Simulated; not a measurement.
Relaxing iridium (diamond)

These are results of DFT, LDA (PW92), plane waves (420 eV) with PAW, scalar-relativistic, not measurements. (PAW data from PBE, frozen cores regenerated.)

k-point mesh 10×10×10, Fermi-Dirac smearing 0.1 eV, no spin polarisation. Cell and atoms relax.

Starting structure:

```cif
data_structure
_symmetry_space_group_name_H-M 'P 1'
_symmetry_Int_Tables_number 1
_cell_length_a 3.7804
_cell_length_b 3.7804
_cell_length_c 3.7804
_cell_angle_alpha 60.000
_cell_angle_beta 60.000
_cell_angle_gamma 60.000
_cell_volume 38.20
loop_
_atom_site_label
_atom_site_type_symbol
_atom_site_fract_x
_atom_site_fract_y
_atom_site_fract_z
_atom_site_occupancy
Ir1 Ir 0.12500 0.12500 0.12500 1
Ir2 Ir 0.87500 0.87500 0.87500 1
```

Question: The pressure at the start is 18.7 GPa. By how much does the volume change?

Answer: From 19.10 to 20.54 Å³ per atom, 7.5 %. The final cell has a = 5.477 Å.

Question: How much energy does the relaxation gain?

Answer: 78.1 meV per atom.

Path of the relaxation (the plane waves are chosen anew near the end, which can shift the energy a little):

```
step  E − E(final) (meV/atom)  V (Å³/atom)  P (GPa)  max force (eV/Å)
   0                    78.13       19.101    18.71             0.000
   1                    43.35       21.744   -10.79             0.000
   2                     1.07       20.697    -1.64             0.000
   3                     0.22       20.538    -0.01             0.000
   4                     0.00       20.538    -0.01             0.000
```

The run behind this (2 atoms in its input) needed 2.8 s of wall time on 2 threads (processor not recorded). The program was a development build.
